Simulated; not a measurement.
All numbers below come from DFT PBE+D3(BJ), scalar-relativistic, plane waves, PAW. Settings: cutoff 420 eV, Γ-centred meshes spaced at most about 0.3 Å⁻¹, and about 0.25 Å⁻¹ or finer for metals (2π included), Gaussian smearing. No spin polarisation in the final relaxations.

Each of these unrelaxed guesses is relaxed in cell and atoms within its symmetry. A guess keeps its type if space group and coordination stay and the shape of the cell changes little (axis ratios within about 15 %, angles within 6°); the volume may change.

1. H2Cl3

Space group P-4m2 (No. 115). a = 3.578 Å, b = 3.578 Å, c = 7.314 Å, α = 90.00°, β = 90.00°, γ = 90.00°
```csv
atom,site,symmetry,x,y,z
H,2g,2mm.,0.5000,0.0000,0.2622
Cl,2g,2mm.,0.0000,0.5000,0.3653
Cl,1b,-4m2,0.5000,0.5000,0.0000
```

2. ZrSe2

Space group P-3m1 (No. 164). a = 3.995 Å, b = 3.995 Å, c = 12.144 Å, α = 90.00°, β = 90.00°, γ = 120.00°
```json
{"atom": "Zr", "site": "2d", "symmetry": "3m.", "x": "0.6667", "y": "0.3333", "z": "0.7500"}
{"atom": "Se", "site": "2d", "symmetry": "3m.", "x": "0.3333", "y": "0.6667", "z": "0.8703"}
{"atom": "Se", "site": "2c", "symmetry": "3m.", "x": "0.0000", "y": "0.0000", "z": "0.6297"}
```

Problem. Which guesses survive the relaxation?

Solution. Guess 2 keeps its type.

| guess | kept | start group | end group | V start (Å³/atom) | V end | b/a and c/a, end over start | nearest neighbours start | nearest neighbours end |
| --- | --- | --- | --- | --- | --- | --- | --- | --- |
| 1 | no | P-4m2 | P-4m2 | 18.7 | 18.1 | 1.00, 1.49 | Cl 4/5, H 7 | Cl 4/7, H 2 |
| 2 | yes | P-3m1 | P-3m1 | 28.0 | 26.0 | 1.00, 1.13 | Se 3, Zr 6 | Se 3, Zr 6 |

Neighbours count within 15 % of an atom's shortest distance; end groups are read at 0.02 Å (0.05 Å in metals).

In H2Cl3 P-4m2 an odd number of electrons in the primitive cell allows no gap without spin; a larger cell or a magnetic state could open one. A magnetic state wasn't ruled out in cells without spin, among them H2Cl3 P-4m2. Cells relaxed within their symmetry can be saddle points.

In counts of neighbours, a slash parts the counts of unlike sites.

Run times: two of the runs behind this (PBE+D3(BJ) cell relaxation; inputs of 5 to 6 atoms) needed 2.2 min of wall time each, on one thread of Intel Xeon at 2.5 GHz (Skylake/Cascade Lake). Launch command: `dft run input.yaml --threads 1 --pin off --max-ram 2560MiB --backend cpu --events-out ev --progress --plain --runs-dir out`. The hosts were shared, and the program was a development build.
